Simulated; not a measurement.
# The honeycomb GaP bilayer (AB) between two gates

How do the bands of the honeycomb GaP bilayer (AB) follow a displacement field between two gates?

Calculated with an electronic-structure code; plane-wave DFT, PBE-D3(BJ), built-in PAW.

This is a report of a sequence of runs, with most program output left out.

### 1. The structure

The cell holds 4 atoms: 2 P and 2 Ga. Its edges and angles: a = 3.900 Å, b = 3.900 Å, c = 38.800 Å, α = 90.0°, β = 90.0°, γ = 120.0°. Regions: layer 1: honeycomb GaP, 2 atoms (1 P and 1 Ga); layer 2: honeycomb GaP, 2 atoms (1 P and 1 Ga). Vacuum lies along c.

### 2. Relaxing the slab

The starting cell is a guess, so the in-plane lattice and the atoms are relaxed first, with the slab cut off from its images along the normal.

Input file input.yaml:

```yaml
crystal:
  lattice:
    - [3.9, 0.0, 0.0]
    - [-1.95, 3.3774990748, 0.0]
    - [0.0, 0.0, 38.8000000004]
  atoms:
    - { symbol: P, position: [0.6666666667, 0.3333333333, 0.449742268] }
    - { symbol: Ga, position: [0.3333333333, 0.6666666667, 0.4600515464] }
    - { symbol: P, position: [0.0, 0.0, 0.5399484536] }
    - { symbol: Ga, position: [0.6666666667, 0.3333333333, 0.550257732] }
  periodic: [true, true, false]
kpoints:
  mp_grid: { grid: [12, 12, 1] }
hamiltonian:
  xc: pbe
  dispersion: d3bj
scf:
  occupations: { method: fermi_dirac, width: 0.05 }
  convergence: { dr2_threshold: 1.0e-09 }
relax:
  f_tol: 0.004
  max_steps: 90
  cell: {}
output:
  write_potential: true
  write_density: true
  volumetric_format: npy
```

Command:

```bash
> dft run input.yaml --threads 4 --pin off --max-ram 8192MiB --backend cpu --events-out ev --progress --plain --runs-dir out
```

Run time: 22 s. Hardware: 4 threads of Intel Xeon 6975P-C (Granite Rapids), shared host; peak memory 0.88 GiB; 80 s of CPU time.

Relaxation path:

```csv
step,energy less that of the first step (eV),largest force component (eV/Å),volume (Å³)
1,0.0000,0.0607,511.08
2,0.0018,0.0535,507.59
3,-0.0056,0.0186,503.44
4,-0.0060,0.0084,505.19
5,-0.0061,0.0043,505.23
6,-0.0061,0.0003,505.25
7*,-0.0059,0.0003,505.25
```

Relaxation steps marked * repeat the geometry before them on a plane-wave basis chosen anew for their cell, so energy and pressure can jump there. Relaxation step 2 was tried and not accepted.

The run keeps the 6 symmetry operations that it works with, so distortions that break them were not tested.

```csv
cell as run,before,after,change
a (Å),3.900,3.878,-0.6 %
b (Å),3.900,3.878,-0.6 %
```

The atoms that moved most (Å, along periodic axes as changes of fractional coordinates times the final cell, across vacuum about the mean position):

```csv
atom,dx,dy,dz,length
P1,0.000,0.000,-0.039,0.039
P3,0.000,0.000,0.031,0.031
Ga4,0.000,0.000,0.017,0.017
Ga2,0.000,0.000,-0.008,0.008
```

Final coordinates:

```xyz
4
Lattice="3.8777 0.0000 0.0000 -1.9388 3.3582 0.0000 0.0000 0.0000 38.8000" Properties=species:S:1:pos:R:3
P     1.9388    1.1194   17.4107
Ga    0.0000    2.2388   17.8416
P     0.0000    0.0000   20.9808
Ga    1.9388    1.1194   21.3669
```

The lattice constant a goes from 3.900 to 3.878 Å.

### 3. Gated layer, displacement field 0, start network

The slab is cut off from its images along the normal. Two sheets of opposite charge stand for the gates, so the stack stays neutral in a displacement field; barriers ahead of the sheets keep electrons from leaking to them. The uncharged case sets the zero.

The cell differs from the one that the last finished run ended in (c 38.800 → 37.856 Å).

Input file input.yaml:

```yaml
crystal:
  lattice:
    - [3.8776761955, 0.0, 0.0]
    - [-1.9388380978, 3.358166093, 0.0]
    - [0.0, 0.0, 37.8562765186]
  atoms:
    - { symbol: P, position: [0.6666666667, 0.3333333333, 0.4477460955] }
    - { symbol: Ga, position: [0.3333333333, 0.6666666667, 0.4591298145] }
    - { symbol: P, position: [0.0, 0.0, 0.5420535587] }
    - { symbol: Ga, position: [0.6666666667, 0.3333333333, 0.5522539045] }
  periodic: [true, true, false]
  symmetry: { detect: true }
kpoints:
  mp_grid: { grid: [42, 42, 1] }
  band_path:
    path: [[0, 0, 0], [0.5, 0, 0], [0.33333333, 0.33333333, 0], [0, 0, 0]]
    npoints: 16
hamiltonian:
  xc: pbe
  dispersion: d3bj
scf:
  occupations: { method: fermi_dirac, width: 0.02585 }
  convergence: { dr2_threshold: 1.0e-10 }
output:
  forces: true
  eigenvalues: true
  dos: { projected: true, e_range: [-3, 3], de: 0.01 }
  write_potential: true
  write_density: true
  volumetric_format: npy
  elf: true
external_charges:
  - { charge: 0, barrier: 10, axis: 3, height: 24.406, sigma: 0.25 }
  - { charge: 0, barrier: 10, axis: 3, height: 13.45, sigma: 0.25 }
```

Wall time 34 s (4 threads); peak memory 1.8 GiB; 2.2 min of CPU time.

Numbers from this step:

```
gap on the k-mesh                                                                   : 1.318 eV
gap along the path                                                                  : 1.321 eV
smallest direct gap along the path                                                  : 1.620 eV
gap, the smaller of path and mesh                                                   : 1.318 eV
potential beyond the upper barrier and gate, less the barrier, from the Fermi level : 3.902 eV
```

Running mean over a fixed 2.5 Å (it still follows the layers) of the planar mean; beyond a gate it holds the 10 eV model barrier. The electron's electrostatic potential energy less the Fermi level by z:

z (Å), electron's electrostatic potential energy less the Fermi level (eV) and a bar from the least value:
```
        4       15.2 ##############################
        5       15.2 ##############################
        6       15.2 ##############################
        7       15.2 ##############################
        8       15.2 ##############################
        9       15.2 ##############################
       10       15.2 ##############################
       11       15.2 ##############################
       12       15.1 ##############################
       13       12.0 #########################
       14        8.0 ####################
       15        4.4 ##############
       16       -1.2 ######
       17       -5.1 #
       18       -3.2 ###
       19        0.2 ########
       20       -4.4 ##
       21       -5.6 
       22       -0.7 #######
       23        3.5 #############
       24        7.3 ###################
       25       11.3 ########################
       26       13.9 ############################
       27       13.9 ############################
       28       13.9 ############################
       29       13.9 ############################
       30       13.9 ############################
       31       13.9 ############################
       32       13.9 ############################
       33       13.9 ############################
       34       13.9 ############################
```

The density of states has structure finer than the step of the table below, so its rows give means over 0.2 eV, whole bins alone (the curve runs from -3 to 2.62 eV). Peaks (eV: height): -2.20: 3.47, -1.75: 5.89, -1.56: 3.97, -0.94: 6.25, -0.71: 3.98, 1.30: 3.47, 1.93: 4.85.

The density of states by energy, zero at the Fermi level of the run, which the smearing sets inside the gap; means over each step:

```csv
energy (eV),density of states (states/eV a cell)
-2.8,2.70
-2.6,2.21
-2.4,2.84
-2.2,2.61
-2.0,2.24
-1.8,3.02
-1.6,2.97
-1.4,2.16
-1.2,2.01
-1.0,3.07
-0.8,2.96
-0.6,0.219
-0.4,0
-0.2,0
0.0,0
0.2,0
0.4,0
0.6,0.177
0.8,0.735
1.0,1.07
1.2,1.81
1.4,1.92
1.6,2.25
1.8,3.09
2.0,3.66
2.2,2.96
2.4,2.87
```

Projected DOS per atom over height of the atomic layer and energy from the Fermi level. Layers: GaP GaP from below.

Values in states/eV, 22 rows by 2 columns, each cell a mean:
```
0.66 0.40
0.73 0.67
0.74 0.92
0.46 0.88
0.33 0.58
0.27 0.62
0.17 0.32
0.09 0.16
0.00 0.00
0.00 0.00
0.00 0.00
0.00 0.00
0.08 0.03
1.21 0.42
0.79 0.33
0.63 0.41
0.75 0.73
0.59 0.70
0.64 0.56
0.80 0.58
0.50 0.59
0.61 0.81
```
Columns: height of the atomic layer (Å) from 17.2 to 20.7; rows upwards: energy from the Fermi level (eV) from -2.98 to 2.62.

Electronic bands along the path, in eV, zero at the Fermi level of the run, which the smearing sets inside the gap:

```csv
point,band 15,band 16,band 17,band 18,band 19,band 20,band 21,band 22
Γ,-1.51,-1.51,-0.92,-0.92,0.79,1.28,3.27,3.72
halfway,-3.09,-2.40,-1.75,-1.45,1.61,2.31,2.88,3.89
M,-3.01,-2.36,-1.73,-0.98,0.64,1.57,1.88,2.64
halfway,-4.02,-3.39,-1.46,-0.84,1.09,1.89,3.09,3.72
K,-4.71,-4.13,-1.11,-0.72,1.31,1.38,5.18,5.18
halfway,-3.03,-2.90,-2.39,-1.26,2.35,2.77,3.38,4.00
Γ,-1.51,-1.51,-0.92,-0.92,0.79,1.28,3.27,3.72
```

Electrostatic potential energy in the ca plane at fractional y = 0.333, with atoms of P and Ga within 0.2 Å of it. With pseudopotentials it is smooth inside the atoms' cores, unlike the true potential.

Ten even steps from '0' (-28 eV) to '9' (11 eV), each cell a mean:
```
99999999999987777776544566776654345666777789
99999999999987777764100256776531002566677789
99999999999987777762000046776510000466677789
99999999999987777762000046776510000366677789
99999999999987777764000256776530002566677789
99999999999987777776433566776654335666777789
99999999999987777776655566676665556667777789
99999999999987777776655566676655566677777789
99999999999987777776655556676655566677777789
99999999999987777776655566676665566667777789
```
Columns run along c (16.0 Å, from fractional 0.24 to 0.66 of the cell; values clipped at the 3rd and 97th percentile), rows up along a (3.9 Å). Atoms in or near the plane, at fractional coordinates: P at (0.45, 0.67), Ga at (0.55, 0.67).

ELF in the ca plane at fractional y = 0.333, with atoms of P and Ga within 0.2 Å of it. It is the smooth field of the valence electrons, not physical close to the nuclei.

Ten even steps from '0' (0.00) to '9' (0.90), each cell a mean:
```
00000000000000013578888864101344444431000000
00000000000000136899867886201222222332100000
00000000000000247999501686301121002232100000
00000000000000247999500686300120102232100000
00000000000000136899856886201222112332100000
00000000000000013678888874101344333331000000
00000000000000001235666553102566665421000000
00000000000000000011233332003666665321000000
00000000000000000001223332013666655321000000
00000000000000000134555543102567665421000000
```
Columns run along c (16.0 Å, from fractional 0.24 to 0.66 of the cell), rows up along a (3.9 Å). Atoms in or near the plane, at fractional coordinates: P at (0.45, 0.67), Ga at (0.55, 0.67).

Valence density in the ca plane at fractional y = 0.333, with atoms of P and Ga within 0.2 Å of it. It is the smooth field of the valence electrons, not physical close to the nuclei.

Values in e/Å³, 6 rows by 16 columns, each cell a mean:
```
 0  0  0  0  0  0  0  0  0  0  0  1  0  0  0  0
 0  0  0  0  0  0  0  0  0  0  0 11  5  0  0  0
 0  0  0  0  0  0  0  1  1  0  0  6  3  0  0  0
 0  0  0  0  0  0  0  0  0  0  0  0  0  0  0  0
 0  0  0  0  0  0  0  0  0  0  0  0  0  0  0  0
 0  0  0  0  0  0  0  0  0  0  0  0  0  0  0  0
```
Columns run along c (16.0 Å, from fractional 0.24 to 0.66 of the cell), rows up along a (3.9 Å). Atoms in or near the plane, at fractional coordinates: P at (0.45, 0.67), Ga at (0.55, 0.67).

The gap, the smaller of path and mesh, is 1.318 eV.

### 4. Gated layer, displacement field 0.905 V/nm

input.yaml: that of step 3 with these lines changed.

```diff
@@ -26,3 +26,2 @@
   eigenvalues: true
-  dos: { projected: true, e_range: [-3, 3], de: 0.01 }
   write_potential: true
@@ -30,5 +29,6 @@
   volumetric_format: npy
-  elf: true
 external_charges:
   - { charge: 0, barrier: 10, axis: 3, height: 24.406, sigma: 0.25 }
+  - { charge: -0.006511, axis: 3, height: 25.906, sigma: 0.5 }
   - { charge: 0, barrier: 10, axis: 3, height: 13.45, sigma: 0.25 }
+  - { charge: 0.006511, axis: 3, height: 11.95, sigma: 0.5 }
```

It took 37 s on 4 threads; peak memory 1.8 GiB.

This step gave:

```yaml
gap_on_the_k_mesh: 1.339 eV
gap_along_the_path: 1.343 eV
smallest_direct_gap_along_the_path: 1.641 eV
gap_the_smaller_of_path_and_mesh: 1.339 eV
potential_beyond_the_upper_barrier_and_gate_less_the_barrier_from_the_fermi_level: 4.258 eV
```

Electronic bands along the path, in eV, zero at the Fermi level of the run, which the smearing sets inside the gap:

```csv
point,band 15,band 16,band 17,band 18,band 19,band 20,band 21,band 22
Γ,-1.49,-1.49,-0.94,-0.94,0.81,1.26,3.33,3.74
halfway,-3.08,-2.37,-1.77,-1.45,1.63,2.30,2.91,3.88
M,-2.99,-2.37,-1.72,-0.99,0.65,1.59,1.88,2.63
halfway,-4.00,-3.40,-1.44,-0.85,1.11,1.90,3.12,3.70
K,-4.69,-4.15,-1.08,-0.74,1.34,1.37,5.20,5.22
halfway,-3.01,-2.89,-2.41,-1.27,2.39,2.76,3.40,3.99
Γ,-1.49,-1.49,-0.94,-0.94,0.81,1.26,3.33,3.74
```

The gap, the smaller of path and mesh, is 1.339 eV.

### 5. Gated layer, displacement field 1.81 V/nm

input.yaml: that of step 4 with these lines changed.

```diff
@@ -31,4 +31,4 @@
   - { charge: 0, barrier: 10, axis: 3, height: 24.406, sigma: 0.25 }
-  - { charge: -0.006511, axis: 3, height: 25.906, sigma: 0.5 }
+  - { charge: -0.013022, axis: 3, height: 25.906, sigma: 0.5 }
   - { charge: 0, barrier: 10, axis: 3, height: 13.45, sigma: 0.25 }
-  - { charge: 0.006511, axis: 3, height: 11.95, sigma: 0.5 }
+  - { charge: 0.013022, axis: 3, height: 11.95, sigma: 0.5 }
```

Wall time 39 s (4 threads); peak memory 1.8 GiB; 2.6 min of CPU time.

The gap, the smaller of path and mesh, is 1.358 eV.

### 6. Gated layer, displacement field 2.71 V/nm

input.yaml: that of step 5 with these lines changed.

```diff
@@ -31,4 +31,4 @@
   - { charge: 0, barrier: 10, axis: 3, height: 24.406, sigma: 0.25 }
-  - { charge: -0.013022, axis: 3, height: 25.906, sigma: 0.5 }
+  - { charge: -0.019533, axis: 3, height: 25.906, sigma: 0.5 }
   - { charge: 0, barrier: 10, axis: 3, height: 13.45, sigma: 0.25 }
-  - { charge: 0.013022, axis: 3, height: 11.95, sigma: 0.5 }
+  - { charge: 0.019533, axis: 3, height: 11.95, sigma: 0.5 }
```

It took 39 s on 4 threads; peak memory 1.8 GiB.

The gap, the smaller of path and mesh, is 1.377 eV.

### 7. Gated layer, displacement field 3.62 V/nm

input.yaml: that of step 6 with these lines changed.

```diff
@@ -26,2 +26,3 @@
   eigenvalues: true
+  dos: { projected: true, e_range: [-3, 3], de: 0.01 }
   write_potential: true
@@ -29,6 +30,7 @@
   volumetric_format: npy
+  elf: true
 external_charges:
   - { charge: 0, barrier: 10, axis: 3, height: 24.406, sigma: 0.25 }
-  - { charge: -0.019533, axis: 3, height: 25.906, sigma: 0.5 }
+  - { charge: -0.026044, axis: 3, height: 25.906, sigma: 0.5 }
   - { charge: 0, barrier: 10, axis: 3, height: 13.45, sigma: 0.25 }
-  - { charge: 0.019533, axis: 3, height: 11.95, sigma: 0.5 }
+  - { charge: 0.026044, axis: 3, height: 11.95, sigma: 0.5 }
```

It took 40 s on 4 threads; peak memory 1.8 GiB; 2.7 min of CPU time.

The gap, the smaller of path and mesh, is 1.393 eV.

### 8. Gated layer, displacement field -1.81 V/nm

input.yaml: that of step 7 with these lines changed.

```diff
@@ -33,4 +33,4 @@
   - { charge: 0, barrier: 10, axis: 3, height: 24.406, sigma: 0.25 }
-  - { charge: -0.026044, axis: 3, height: 25.906, sigma: 0.5 }
+  - { charge: 0.013022, axis: 3, height: 25.906, sigma: 0.5 }
   - { charge: 0, barrier: 10, axis: 3, height: 13.45, sigma: 0.25 }
-  - { charge: 0.026044, axis: 3, height: 11.95, sigma: 0.5 }
+  - { charge: -0.013022, axis: 3, height: 11.95, sigma: 0.5 }
```

The job ended after 41 s (4 threads; peak memory 1.8 GiB; 2.7 min of CPU time).

The density of states has structure finer than the step of the table below, so its rows give means over 0.1 eV, whole bins alone (the curve runs from -3 to 2.61 eV). Peaks (eV: height): -2.83: 3.44, -1.74: 4.74, -1.53: 3.39, -0.92: 6.09, -0.68: 4.35, 1.92: 4.69, 2.41: 3.32.

The density of states by energy, zero at the Fermi level of the run, which the smearing sets inside the gap; means over each step:

energy (eV), density of states (states/eV a cell) and a bar:
```
     -2.9       2.70 ###################
     -2.8       2.77 ###################
     -2.7       2.28 ################
     -2.6       1.95 ##############
     -2.5       2.40 #################
     -2.4       2.71 ###################
     -2.3       2.95 #####################
     -2.2       2.71 ###################
     -2.1       2.40 #################
     -2.0       2.30 ################
     -1.9       2.29 ################
     -1.8       2.48 #################
     -1.7       3.89 ###########################
     -1.6       2.60 ##################
     -1.5       2.51 ##################
     -1.4       2.13 ###############
     -1.3       2.03 ##############
     -1.2       1.96 ##############
     -1.1       1.71 ############
     -1.0       2.24 ################
     -0.9       4.27 ##############################
     -0.8       2.66 ###################
     -0.7       2.85 ####################
     -0.6       0.00 
     -0.5       0.00 
     -0.4       0.00 
     -0.3       0.00 
     -0.2       0.00 
     -0.1       0.00 
      0.0       0.00 
      0.1       0.00 
      0.2       0.00 
      0.3       0.00 
      0.4       0.00 
      0.5       0.00 
      0.6       0.17 #
      0.7       0.65 #####
      0.8       0.79 ######
      0.9       0.93 #######
      1.0       1.15 ########
      1.1       1.47 ##########
      1.2       2.14 ###############
      1.3       1.90 #############
      1.4       1.58 ###########
      1.5       1.86 #############
      1.6       2.52 ##################
      1.7       2.71 ###################
      1.8       3.13 ######################
      1.9       3.73 ##########################
      2.0       3.41 ########################
      2.1       3.03 #####################
      2.2       2.90 ####################
      2.3       2.84 ####################
      2.4       2.82 ####################
      2.5       2.35 ################
```

The gap, the smaller of path and mesh, is 1.273 eV.

(Continued in part 2 of 2.)

[Logs are printed without paths, hosts, clocks, repeated set-up lines and the standing remarks that a program may print on its own settings, such as how far it seeks lower states.]

[Hosts, paths, dates, database ids (printed as entryN), source tags and the programs' standing remarks are cut or masked in the printed files.]

[Maps of the electrostatic potential energy from the program leave out the sawtooth potential of an applied field or a dipole correction, so their vacuum need not be flat; planar profiles and work functions include it.]

[The density of states shown here was stored with 400 of the rows of the run's finer table, so its peaks can read low, often by over a quarter, or be missed, and its means over a window can be off by a tenth or more.]
